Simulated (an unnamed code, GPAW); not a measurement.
# BiSCl with PBE in single-zeta orbitals from a Python script

These are simulated results from GPAW 26.7.0, not measurements. The cell was built from a prototype and was relaxed with r2SCAN in plane waves (unnamed code). It may be hypothetical. It is a single sheet, repeated along a and b, with vacuum along c. All runs are without spin polarisation.

In-plane lattice: a = 3.916 Å, b = 3.916 Å, γ = 120.0°; thickness between the outer nuclei 3.44 Å. Bi is surrounded by 3 S at 2.73 Å and 3 Cl at 2.96 Å; S is surrounded by 3 Bi at 2.73 Å; Cl is surrounded by 3 Bi at 2.96 Å.

The basis is minimal: single zeta, one radial function for each shell that the log's basis lists. It describes the filled bands fairly and the empty ones poorly.

run.py reads:

```python
import json
from ase import Atoms
from gpaw import GPAW, PW, FermiDirac

atoms = Atoms(['Bi', 'S', 'Cl'],
              cell=[[3.916196, -0.0, 0.0], [-1.958098, 3.391525, -0.0], [0.0, -0.0, 30.270804]],
              scaled_positions=[[0.333333, 0.666667, 0.30147], [0.666667, 0.333333, 0.352142], [0.666667, 0.333333, 0.238337]],
              pbc=True)
calc = GPAW(mode='lcao', basis='sz(dzp)', h=0.2, xc='PBE', kpts={'size': (6, 6, 1), 'gamma': True},
            occupations=FermiDirac(0.02), maxiter=100, legacy_gpaw=True, txt='gpaw.txt')
atoms.calc = calc
res = {'energy': atoms.get_potential_energy(force_consistent=True)}
res['electrons'] = calc.get_number_of_electrons()
res['k'] = calc.get_ibz_k_points().tolist()
res['levels'] = [calc.get_eigenvalues(kpt=i).tolist() for i in range(len(res['k']))]
points = [[0.0, 0.0, 0.0], [0.5, 0.0, 0.0], [0.333333, 0.333333, 0.0], [-0.125, 0.25, 0.0], [0.0, 0.5, 0.0], [0.0, 0.25, 0.0]]
bands = calc.fixed_density(kpts=points, symmetry='off', txt='bands.txt')
res['points'] = [bands.get_eigenvalues(kpt=i).tolist() for i in range(len(points))]
json.dump(res, open('results.json', 'w'))
print('free energy (eV):', round(res['energy'], 5))
```

Command: `python run.py`.

The log gpaw.txt, trimmed of paths, versions and times, then the last line on the terminal. An iter line gives the energy in eV and the logarithms of the changes of orbitals (plane waves alone) and density (c: converged):

```
___ ___ ___ _ _ _
 |   |   |_  | | | |

 | | | | | . | | | |

 |__ |  _|___|_____|  26.7.0
 |___|_|

Input parameters:
  basis: sz(dzp)
  h: 0.2
  kpts: {gamma: True,
         size: (6, 6, 1)}
  maxiter: 100
  mode: lcao
  occupations: {fixmagmom: False,
                name: fermi-dirac,
                width: 0.02}
  xc: PBE

System changes: positions, numbers, cell, pbc, initial_charges, initial_magmoms

Initialize ...

species:
  Bi:
    name:    Bismuth
    Z:       83.0
    valence: 15
    core:    68
    charge:  0.0  # [|e|]
    compensation charges:
      type: gauss
      rc: 0.38  # [Å]
      lmax: 2
    cutoffs:
      filter: 2.23  # [Å]
      core: 2.33  # [Å]
    projectors
    | kind |    occ | energy [eV] | rcut [Å] |

    |------|--------|-------------|----------|

    |   6s |  2.000 |     -14.385 |    1.286 |

    |   6p |  3.000 |      -4.580 |    1.275 |

    |   5d | 10.000 |     -27.119 |    1.349 |

    |    s |        |      12.827 |    1.286 |

    |    p |        |      22.631 |    1.275 |

    |    d |        |       0.093 |    1.349 |

    LCAO basis set for Bi:
      Name: sz(dzp)
      Number of radial functions: 3
      Number of spherical harmonics: 9
        l=0, rc=6.4219 Bohr: 6s-sz confined orbital
        l=1, rc=8.9531 Bohr: 6p-sz confined orbital
        l=2, rc=4.2344 Bohr: 5d-sz confined orbital
      Number of RI-basis functions 0

  S:
    name:    Sulfur
    Z:       16.0
    valence: 6
    core:    10
    charge:  0.0  # [|e|]
    compensation charges:
      type: gauss
      rc: 0.24  # [Å]
      lmax: 2
    cutoffs:
      filter: 1.77  # [Å]
      core: 1.66  # [Å]
    projectors
    | kind |    occ | energy [eV] | rcut [Å] |

    |------|--------|-------------|----------|

    |   3s |  2.000 |     -17.254 |    0.974 |

    |   3p |  4.000 |      -7.008 |    0.979 |

    |    s |        |       9.957 |    0.974 |

    |    p |        |      20.203 |    0.979 |

    |    d |        |       0.000 |    0.900 |

    LCAO basis set for S:
      Name: sz(dzp)
      Number of radial functions: 2
      Number of spherical harmonics: 4
        l=0, rc=5.5156 Bohr: 3s-sz confined orbital
        l=1, rc=6.9375 Bohr: 3p-sz confined orbital
      Number of RI-basis functions 0

  Cl:
    name:    Chlorine
    Z:       17.0
    valence: 7
    core:    10
    charge:  0.0  # [|e|]
    compensation charges:
      type: gauss
      rc: 0.25  # [Å]
      lmax: 2
    cutoffs:
      filter: 1.40  # [Å]
      core: 1.49  # [Å]
    projectors
    | kind |    occ | energy [eV] | rcut [Å] |

    |------|--------|-------------|----------|

    |   3s |  2.000 |     -20.689 |    0.794 |

    |   3p |  5.000 |      -8.594 |    0.794 |

    |    s |        |       6.523 |    0.794 |

    |    p |        |      18.617 |    0.794 |

    |    d |        |       0.000 |    0.794 |

    LCAO basis set for Cl:
      Name: sz(dzp)
      Number of radial functions: 2
      Number of spherical harmonics: 4
        l=0, rc=5.1719 Bohr: 3s-sz confined orbital
        l=1, rc=6.2656 Bohr: 3p-sz confined orbital
      Number of RI-basis functions 0

Reference energy: -608260.952246  # eV

Spin-paired calculation

Convergence criteria:
 Maximum [total energy] change in last 3 cyles: 0.0005 eV / valence electron
 Maximum integral of absolute [dens]ity change: 0.0001 electrons / valence electron
 Maximum integral of absolute [eigenst]ate change: 4e-08 eV^2 / valence electron
 Maximum number of scf [iter]ations: 100
 (Square brackets indicate name in SCF output, whereas a 'c' in
 the SCF output indicates the quantity has converged.)

Symmetries present (total): 1

  ( 1  0  0)
  ( 0  1  0)
  ( 0  0  1)

36 k-points: 6 x 6 x 1 Monkhorst-Pack grid + [1/12,1/12,0.000000]
20 k-points in the irreducible part of the Brillouin zone
       k-points in crystal coordinates                weights
   0:     0.00000000    0.00000000    0.00000000          1/36
   1:     0.00000000    0.16666667    0.00000000          2/36
   2:     0.00000000    0.33333333    0.00000000          2/36
   3:     0.00000000    0.50000000    0.00000000          1/36
   4:     0.16666667   -0.33333333    0.00000000          2/36
   5:     0.16666667   -0.16666667    0.00000000          2/36
   6:     0.16666667    0.00000000    0.00000000          2/36
   7:     0.16666667    0.16666667    0.00000000          2/36
   8:     0.16666667    0.33333333    0.00000000          2/36
   9:     0.16666667    0.50000000    0.00000000          2/36
          ...
  19:     0.50000000    0.50000000    0.00000000          1/36

Wave functions: LCAO
  Diagonalizer: Serial LAPACK
  Atomic Correction: dense with blas
  Data-type: complex

Occupation numbers: Fermi-Dirac:
  width: 0.0200  # eV

Eigensolver
   LCAO using direct dense diagonalizer

Densities:
  Coarse grid: 16*16*152 grid
  Fine grid: 32*32*304 grid
  Total Charge: 0.000000

Density mixing:
  Method: separate
  Backend: msr1
  Linear mixing parameter: 0.05
  old densities: 10
  Width of damping distribution: 1.1
  Damping of long wavelength oscillations: 20

Hamiltonian:
  XC and Coulomb potentials evaluated on a 32*32*304 grid
  Using the PBE Exchange-Correlation functional
  Interpolation: tri-quintic (5. degree polynomial)
  Poisson solver: FastPoissonSolver using
    Stencil: 8*3+1=25 point O(h^6) finite-difference Laplacian
    FFT axes: [np.int64(0), np.int64(1), np.int64(2)]
    FST axes: []

XC parameters: PBE with 2 nearest neighbor stencil

Total number of cores used: 1

Number of atoms: 3
Number of atomic orbitals: 17
Number of bands in calculation: 17
Number of valence electrons: 28
Bands to converge: occupied
Positions:
   0 Bi    -0.000002    2.261018    9.125739    ( 0.0000,  0.0000,  0.0000)
   1 S      1.958100    1.130507   10.659621    ( 0.0000,  0.0000,  0.0000)
   2 Cl     1.958100    1.130507    7.214653    ( 0.0000,  0.0000,  0.0000)

Unit cell:
           periodic     x           y           z      points  spacing
  1. axis:    yes    3.916196   -0.000000    0.000000    16     0.2120
  2. axis:    yes   -1.958098    3.391525   -0.000000    16     0.2120
  3. axis:    yes    0.000000   -0.000000   30.270804   152     0.1992

  Lengths:   3.916196   3.916196  30.270804
  Angles:   90.000000  90.000000 120.000002

Effective grid spacing dv^(1/3) = 0.2178

iter:   1    -9.622348        c
iter:   2    -9.296233        c -1.12
iter:   3    -8.369666        c -1.18
iter:   4    -8.285955        c -1.66
iter:   5    -8.248575        c -1.88
iter:   6    -8.242573        c -2.19
iter:   7    -8.240605c       c -2.57
iter:   8    -8.240357c       c -2.96
iter:   9    -8.240355c       c -4.07c

Converged after 9 iterations.

Energy contributions relative to reference atoms: (reference = -608260.952246)

Kinetic:        +80.273284
Potential:      -73.481877
External:        +0.000000
XC:             -15.383397
Entropy (-ST):   -0.000000
Local:           +0.351635
SIC:             +0.000000
--------------------------
Free energy:     -8.240355
Extrapolated:    -8.240355

Showing only first 2 kpts
 Kpt  Band  Eigenvalues  Occupancy
  0    12     -5.51770    2.00000
  0    13     -5.22171    2.00000
  0    14     -2.60406    0.00000
  0    15     -1.75064    0.00000

  1    12     -5.62111    2.00000
  1    13     -4.95481    2.00000
  1    14     -2.23945    0.00000
  1    15     -1.61442    0.00000

Fermi level: -3.05615

Gap: 2.346 eV
Transition (v -> c):
  (s=0, k=11, n=13, [0.33, -0.17, 0.00]) -> (s=0, k=0, n=14, [0.00, 0.00, 0.00])
Direct/indirect transitions are different
Direct gap: 2.618 eV
Transition at: (s=0, k=0, n=13, [0.00, 0.00, 0.00])

free energy (eV): -8.24035
```

The gap in the log is over the mesh alone; results.json adds the listed points. PBE in single-zeta orbitals gives a gap of 2.30 eV. On the same cell, plane-wave PBE (unnamed code, 12×12×1 k points and the special points) gives a gap of 2.29 eV and r2SCAN a gap of 2.54 eV; on shared hosts these took about 25 and 60 core-seconds on the 3-atom cell. Spin-orbit coupling, left out in all these runs, can cut or reorder the gap by tenths of an eV, up to about 1 eV with Pb or Bi.

Spin-orbit coupling is left out; in compounds of Pb, Bi, Tl or Hg it can lower a gap by up to about 1 eV, split its edges or invert the bands.
